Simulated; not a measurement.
Theory: DFT PBE, scalar-relativistic, plane waves, PAW. All cells share a 420 eV cutoff and Γ-centred k meshes spaced at most about 0.3 Å⁻¹ (about 0.25 or finer for metals, 2π included). No spin polarisation in the final relaxations.

All energies are static (0 K, no zero-point motion).

Two relaxed structures of Ti3H:

1.

```
CELL_PARAMETERS angstrom
3.86005 0.00000 0.00000
0.00000 3.86005 0.00000
0.00000 0.00000 3.86005
ATOMIC_POSITIONS crystal
Ti 0.00000 0.50000 0.50000
Ti 0.50000 0.50000 0.00000
Ti 0.50000 0.00000 0.50000
H 0.00000 0.00000 0.00000
```

2.

```
CELL_PARAMETERS angstrom
3.97524 0.00000 0.00000
0.00000 3.97524 0.00000
0.00000 0.00000 3.97524
ATOMIC_POSITIONS crystal
Ti 0.00000 0.50000 0.50000
Ti 0.50000 0.00000 0.50000
Ti 0.50000 0.50000 0.00000
H 0.50000 0.50000 0.50000
```

Problem. Which would you expect to be lower, and how large is the difference?

Solution. Cell 2 is lower, by 215 meV/atom. Cell 1 has the Cu3Au (L1_2) type, space group Pm-3m (No. 221), 14.4 Å³/atom and no gap on its mesh; cell 2 has the anti-ReO3 type, space group Pm-3m (No. 221), 15.7 Å³/atom and no gap. Counting Ti atoms around H (those within 1.25 times the shortest such distance or 1.15 times the sum of covalent radii), cell 1 has H 12 and cell 2 has H 6. The lower one is the more open, so pressure narrows the difference. Even the lower one lies +0.42 eV/atom against the reference forms of the elements (uncorrected), so neither is stable at this level. In cell 1, around Ti lie 4 H at 2.73 Å and 8 Ti at 2.73 Å; H is surrounded by 12 Ti at 2.73 Å. In cell 2, Ti has 2 H at 1.99 Å and 8 Ti at 2.81 Å; H has 6 Ti at 1.99 Å. Both come from invented guesses. A third cell relaxed alike, in P-6m2, lies 0.50 eV/atom below the lower of the two.

With hydrogen, zero-point motion can shift such differences by 10 meV/atom or more. Cells relaxed within their symmetry can be saddle points.

Cost: 3 of the runs behind this (PBE cell relaxation; inputs of 4 atoms) needed 37 s to 2.8 min of wall time each, on one thread of Intel Xeon at 2.5 GHz (Skylake/Cascade Lake). Launch command: `dft run input.yaml --threads 1 --pin off --max-ram 2560MiB --backend cpu --events-out ev --progress --plain --runs-dir out`. The hosts were shared with other jobs. The program was a development build.
